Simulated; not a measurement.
## Charge transition levels of F started in the widest void in β-Si3N4 (first site at 0.068, 0.075, 0.448 in fractions of the cell)

Supercell of 43 atoms (a = 7.625 Å, b = 7.625 Å, c = 8.731 Å, α = 90.00°, β = 90.00°, γ = 120.00°), the single k point (¼, ¼, ¼) without its symmetry partners, the program with PAW and plane waves, without spin–orbit coupling. Each charge state was relaxed with PBEsol; other functionals are single points on PBEsol atoms; where several starts ran, each row takes the lowest. The valence top and gap of the host come from its small cell on a dense mesh, with the band extrema sought between the mesh points, lined up by the mean potential. Energies hold the monopole and alignment terms (assumed dielectric constant 8) and put the Fermi level at the host's valence top.

PBEsol (host gap 4.19 eV):

| charge | energy less that of q = +1 (eV) | moment (μB) | nearest atoms to the placed atom or the middle of the vacant sites (Å) |
| --- | --- | --- | --- |
| +1* | 0.000 | 2.0 | Si 1.96, N 2.13, N 2.50, N 2.51 |
| 0* | -0.560 | 1.0 | N 2.10, Si 2.34, N 2.64, N 2.67 |
| −1 | -0.449 | 0 (no spin) | Si 1.83, N 2.34, N 2.46, N 2.47 |

Q: Where do the PBEsol transition levels lie? A level (q/q′) is [E(q′) − E(q)]/(q − q′).

A: Among the charges computed, from the valence top: (+1/0) at -0.56 eV (with a starred state), below the gap; (0/−1) at 0.11 eV (with a starred state).

Q: With a host gap of 5.76 eV, estimate where HSE06 puts the levels of the charges 0, −1.

A: Among the charges computed, from the valence top: (0/−1) at 0.85 eV.

HSE06 (host gap 5.76 eV):

```csv
charge,energy less that of q = 0 (eV),moment (μB),nearest atoms to the placed atom or the middle of the vacant sites (Å)
0,0.000,1.0,"N 2.10, Si 2.35, N 2.64, N 2.67"
−1,0.846,0 (no spin),"Si 1.83, N 2.34, N 2.46, N 2.47"
```

Q: By HSE06 the formation energies against the elements at the valence top are 0.36 eV (q = 0), 1.21 eV (q = −1). Which of these states is stable with the Fermi level 2.88 eV above the valence top?

A: E(q) + q·E_F gives 0.36 eV (q = 0), -1.67 eV (q = −1), so q = −1 (charges beyond the list could lie lower).

* the charge sits partly or wholly in a band of the host, so this cell can't place a level with this state, and a match or miss with it says little.

A level within a few tenths of an eV of an edge may be shallow, or near the edge only because that functional's gap is too small. A cell of this size at one k point can't place a shallow carrier.

Semilocal functionals tend to spread a hole or an electron that a hybrid traps, and a hybrid on PBEsol atoms lacks the distortion that traps it.

Each state relaxed from few starts and may have missed a lower structure; the structure can change with the charge, also beyond the atoms listed.

By PBEsol the host's top filled band at this k point lies 0.42 eV below the valence top and its lowest empty band 0.52 eV above the conduction edge. A charge in those bands shifts the levels by as much, and the point-charge term doesn't apply to it.

A level outside the gap means that one of its two charge states isn't stable for a Fermi level in the gap, in this cell.

In HSE06 the interstitial fluorine is an acceptor with its (0/−1) level low in the gap, so of the two charges compared, the anion is favoured over most of the gap. The driving force is fluorine's high electronegativity: one more electron fills its 2p shell. The geometry fits this picture. Neutral F lies nearest a nitrogen, at 2.10 Å, too far for a normal N–F bond, which suggests a weak contact with a nitrogen lone pair that shares the unpaired electron. The anion instead moves towards a silicon cation, as electrostatics and the strength of Si–F bonding would favour. Even so, 1.83 Å is long for a Si–F bond, probably because that silicon remains held by its nitrogen neighbours.

The negative formation energy of the anion at mid-gap partly reflects the elemental reference, since F2 has a weak bond and is a very reactive source. It therefore doesn't establish spontaneous uptake under conditions where SiF4 can form, which would limit the fluorine chemical potential to a much lower value.

Wall times, where recorded: PBEsol single point (5 runs, 2 to 42 atoms), 2.1 to 6.9 s each on 7 to 8 threads, plus one NVIDIA GB300 GPU for 2 of the runs; HSE06 single point (6 runs, 2 to 43 atoms), 4.6 to 48 s each on 2 to 8 threads, plus one NVIDIA GB300 or H100 GPU for 2 of the runs; PBEsol relaxation (3 runs, 43 atoms), 15 to 55 s each on 7 threads. They ran on 2 to 8 threads of AMD EPYC 7R13 or Arm Neoverse V2 (where recorded), plus one NVIDIA GB300 or H100 GPU for 4 of the runs. Launch command of the longest: `dft run in.yaml --threads 7 --pin off --max-ram 13300MiB --runs-dir r --events-out ev --progress --plain`. Each time covers all that its run computed. Some machines were shared with other jobs. The program was a development build.
